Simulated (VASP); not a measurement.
**VASP 6.6.1 run: BP**

INCAR

```
LASPH = .TRUE.
NSW = 0
NBANDS = 28
ENCUT = 350
LCHARG = .FALSE.
GGA = CA
IBRION = -1
ISIF = 2
LWAVE = .FALSE.
LREAL = .FALSE.
SIGMA = 0.02
ISMEAR = -1
EDIFF = 1E-7
NELM = 120
PREC = Accurate
```

KPOINTS

```
KPOINTS created by Atomic Simulation Environment
0
Gamma
8 8 8
0 0 0
```

POSCAR

```
B  P
 1.0000000000000000
     0.0029000000000000    2.1509000000000000    2.0935999999999999
     2.1457000000000002   -0.0181000000000000    2.1145999999999998
     2.1829999999999998    2.2092000000000001   -0.0555000000000000
 B   P
   1   1
Cartesian
  4.2859779100000006  2.1808525500000000  2.0351050499999999
  2.1597343200000001  2.0897630000000005  2.0394520999999997
```

The recommended LDA PAW datasets give the neutral cell 8 valence electrons.

Command

```
mpirun -np 1 vasp_std
```

**Question.** How does this run end, and what does it give?

**Answer.** It converged. Results: gap between bands v and c on the k mesh -4.43 eV (bands overlap: a metal); least direct gap on the k mesh 0.27 eV; pressure -6.7 GPa; largest force 0.18 eV/Å. Band v is the last that the valence electrons fill when counted band by band, and c is the next.

OSZICAR

```
N       E                     dE             d eps       ncg     rms          rms(c)
DAV:   1     0.116106338964E+02    0.11611E+02   -0.26108E+03 14696   0.190E+02
DAV:   2    -0.121535719747E+02   -0.23764E+02   -0.22617E+02 18732   0.582E+01
DAV:   3    -0.125801749815E+02   -0.42660E+00   -0.42420E+00 17300   0.658E+00
DAV:   4    -0.125805485383E+02   -0.37356E-03   -0.37353E-03 17324   0.204E-01
DAV:   5    -0.125805487020E+02   -0.16370E-06   -0.16316E-06 17156   0.487E-03    0.638E+00
DAV:   6    -0.123400928136E+02    0.24046E+00   -0.74651E-01 16380   0.139E+00    0.321E+00
DAV:   7    -0.123294422354E+02    0.10651E-01   -0.22882E-02 18460   0.341E-01    0.146E+00
DAV:   8    -0.123273048303E+02    0.21374E-02   -0.17721E-03 16604   0.126E-01    0.603E-02
DAV:   9    -0.123272898224E+02    0.15008E-04   -0.10232E-04 16764   0.290E-02    0.272E-02
DAV:  10    -0.123272881298E+02    0.16926E-05   -0.89254E-06 17656   0.791E-03    0.105E-02
DAV:  11    -0.123272881807E+02   -0.50879E-07   -0.65613E-07 17096   0.229E-03
   1 F= -.12327288E+02 E0= -.12326707E+02  d E =-.116232E-02
```

Standard output (part)

```
POSCAR found type information on POSCAR B P
 POSCAR found :  2 types and       2 ions
 LDA part: xc-table for (Slater(with rela. corr.)+CA(PZ))
 , standard interpolation
 POSCAR, INCAR and KPOINTS ok, starting setup
 WAVECAR not read
 entering main loop
```

On sound settings LDA gives a gap of -4.43 eV on its mesh and a pressure of -6.5 GPa for the intended cell.

Time and hardware: the VASP run behind this (2 atoms in its input) took 44 s on one MPI rank of Intel Xeon Platinum 8488C. The host was shared with other jobs, which can slow a run.
